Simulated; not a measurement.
# Calculated with an electronic-structure code: Y₃Ni₂, settings compared

Run with:

```bash
dft run input.yaml --threads 1 --pin off --max-ram 2560MiB --backend cpu --events-out ev --progress --plain --runs-dir out
```

The input file (plane waves):

```yaml
crystal:
  lattice:
    - [3.918506, 6.787052, 0.0]
    - [-3.918506, 6.787052, 0.0]
    - [0.0, 0.0, 3.912038]
  atoms:
    - { symbol: Ni, position: [0.0, 0.0, 0.0] }
    - { symbol: Ni, position: [0.0, 0.0, 0.5] }
    - { symbol: Ni, position: [0.3333, 0.3334, 0.25] }
    - { symbol: Ni, position: [0.6666, 0.6667, 0.75] }
    - { symbol: "Y", position: [0.3847, 0.7068, 0.25] }
    - { symbol: "Y", position: [0.2932, 0.0915, 0.75] }
    - { symbol: "Y", position: [0.9085, 0.3847, 0.25] }
    - { symbol: "Y", position: [0.6153, 0.2932, 0.75] }
    - { symbol: "Y", position: [0.7068, 0.9085, 0.25] }
    - { symbol: "Y", position: [0.0915, 0.6153, 0.75] }
  symmetry: { tolerance: 0.0003 }
kpoints:
  mp_grid: { grid: [3, 3, 5], shift: [0, 0, 0] }
magnetization:
  spin_polarized: false
scf:
  occupations: { method: gaussian, width: 0.0427 }
hamiltonian:
  pseudopotentials: { kind: paw }
  xc: r2scan
basis:
  ecutwfc: 500
output:
  forces: true
  stress: true
  eigenvalues: true
```

Origin of the cell: a known structure type with other elements, at an estimated volume, so it need not be a known compound.

Output of this run (shortened):

```
Warning: the atoms were moved onto the symmetric positions of the space group found under crystal.symmetry.tolerance 3.0e-4 (fractional; no operation is sought that the atoms, as they stand i […]
Pseudopotentials: kind: paw
Pseudopotential: Ni, paw, valence charge 18, recommended cutoff 500 eV (meta_gga), Ni.paw
Pseudopotential: Y, paw, valence charge 11, recommended cutoff 500 eV (meta_gga), Y.paw
Functional definition: r2SCAN
  exchange = r2scan_x(k0 = k0, k1 = k1, a1 = a1)
  correlation = r2scan_c
Crystal: 10 atoms, lattice volume = 208.082 Å³
Basis set: ecut = 500 eV, 5265 PW (Γ), exchange–correlation on 240×240×120 points (64 copies of the dense FFT grid, shifted against one another)
Bands: 83, of which v1, the nominal top of the filled ones, is band 69 counted from 1 (68 counted from 0)
Symmetry: 12 space group operations
[… 8 lines left out …]
Initial density: superposition of atomic densities (neutral atoms: chi_scale 0, normalization atom), corrected by the library's trained network
Functional: x = r2scan, c = r2scan; τ floored in thin density (d = 2e-4 eV/Å³)
SCF iter   1: F=—  HF=-46539.952315 eV  Δρ=4.11e-2  dr2=4.03e0  dr2_τ=2.80e-1  defer=1
SCF iter   2: F=—  HF=-46541.522059 eV  Δρ=1.37e-1  dr2=3.68e1  dr2_τ=2.13e-1  defer=50  recentre
SCF iter   3: F=—  HF=-46540.237286 eV  Δρ=2.89e-2  dr2=2.26e0  dr2_τ=5.53e-3  defer=48
SCF iter   4: F=—  HF=-46540.154557 eV  Δρ=1.41e-2  dr2=6.77e-1  dr2_τ=2.11e-3  defer=48
SCF iter   5: F=—  HF=-46540.126407 eV  Δρ=6.02e-3  dr2=1.21e-1  dr2_τ=6.70e-4  defer=21
[… 10 lines left out …]
SCF iter  16: F=—  HF=-46540.111963 eV  Δρ=1.17e-4  dr2=2.73e-5  dr2_τ=8.62e-8  defer=48
SCF iter  17: F=—  HF=-46540.111962 eV  Δρ=6.99e-5  dr2=9.50e-6  dr2_τ=4.46e-8  defer=48
SCF iter  18: F=—  HF=-46540.111962 eV  Δρ=1.05e-5  dr2=1.74e-7  dr2_τ=4.86e-9  defer=48
SCF iter  19: F=—  HF=-46540.111962 eV  Δρ=9.27e-6  dr2=2.77e-7  dr2_τ=9.24e-10
SCF iter  20: F=-46540.111962 eV  HF=-46540.111962 eV  Δρ=2.67e-6  dr2=1.68e-8  dr2_τ=1.19e-10
SCF 1 converged in 20 iterations: F = -46540.111962 eV  dr2 = 1.68e-8
SCF converged after 20 iterations
Free energy (F): -46540.111962 eV
Harris-Foulkes:  -46540.111962 eV  (|F-HF|=5.66e-9)
Internal energy: -46540.097072 eV  (E = F + TS)
E sigma→0 (E₀):  -46540.104517 eV
Entropy (-TS):   -0.014889 eV (-1.489 meV/atom)
Fermi energy:    13.141718 eV
--- Per-component energies (eV) ---
  E_band       = -2134.857019
  E_kinetic    = 2982.988094
  E_local      = -23544.450784  (includes V_loc(G=0)·N_el)
  E_nonlocal   = 2862.383842
  E_hartree    = 9907.680968
  E_xc         = -1329.737109
  E_vxc        = -1812.179716  (∫ρ·V_xc dr)
  E_paw        = -23631.077202  (= ΣΔE_a)
  E_vpaw       = -2548.633119  (= ΣTr[D̂ρ^β])
  E_aug_tail   = 0.000951  (compensation charges beyond the density's cutoff)
  E_vtau       = 109.668511  (kinetic-family band-sum trace: ∫τ·v_τ [+ j·A + Jᵃ·Aᵃ] dr)
  E_ewald      = -13785.761837
  E_core_change = -2.123995  (= ΣΔE_core)
  E_smearing   = -0.014889  (= −TS)
  Σ components = -46540.111962   (vs F -46540.111962, Δ=0.00e0)
--- Forces (eV/Å), atoms counted from 1 ---
  atom   1  Ni    -0.000000     0.000000     0.000000
[… 4 lines left out …]
  atom   6  Y     -0.173437    -0.092926    -0.000000
  atom   7  Y     -0.006242    -0.196664    -0.000000
  atom   8  Y      0.167195    -0.103738    -0.000000
  atom   9  Y      0.173437     0.092926     0.000000
  atom  10  Y      0.006242     0.196664     0.000000
  max |Σ_I F_I| component: 9.19e-17 eV/Å
--- Stress (GPa, compression-positive) ---
        4.333306       0.000000       0.000000
       -0.000000       4.333306       0.000000
        0.000000       0.000000      18.960665
  P = ⅓ Tr σ = 9.2091 GPa (92.091 kbar)
```

The same input was run again with these changes:

1. `magnetization` { spin_polarized: false } → { spin_polarized: true } (starts: ferro); `basis.ecutwfc` 500 → "700 eV"; `hamiltonian.hubbard` default → { sites: [{ species: "Y", l: d, u_eff: 6.0 }], double_counting: amf }; typed moments: Ni1 3, Ni2 1, Ni3 1, Ni4 2, Y5 1, Y6 2, Y7 1, Y8 3, Y9 2, Y10 2
2. `kpoints.mp_grid.shift` [0, 0, 0] → [0.5, 0.5, 0.5]; `scf.convergence.dr2_threshold` default → 1.0e-09
3. `scf.eigensolver.kind` default → davidson
4. `scf.algorithm` default → direct_min; `hamiltonian.pseudopotentials` { kind: paw } → { kind: paw, source: jth }

| run | end | SCF iterations | P (GPa) | max force component (eV/Å) | moment (μB) | ΔE(σ→0) (meV/atom) |
| --- | --- | --- | --- | --- | --- | --- |
| base | converged | 20 | 9.21 | 0.197 | – | 0 |
| 1 | cut by time | 23 | – | – | – | – |
| 2 | converged | 19 | 9.30 | 0.185 | – | 4.57 |
| 3 | converged | 19 | 9.21 | 0.197 | – | 0.00 |
| 4 | converged | 9 | 9.31 | 0.185 | – | – |

Energies are compared only where functional, datasets, charge and starting cell are the same.

Caveats of the base run: no spin polarisation, so a magnetic state may lie lower; the k mesh is coarse if the cell is a metal.

Run 2: the k mesh keeps only part of the crystal's symmetry.
Run 4: the cutoff lies below the datasets' advice.

Time of the base run: 40 s of wall time on 1 CPU thread(s) of a shared host, from the program's own first density.
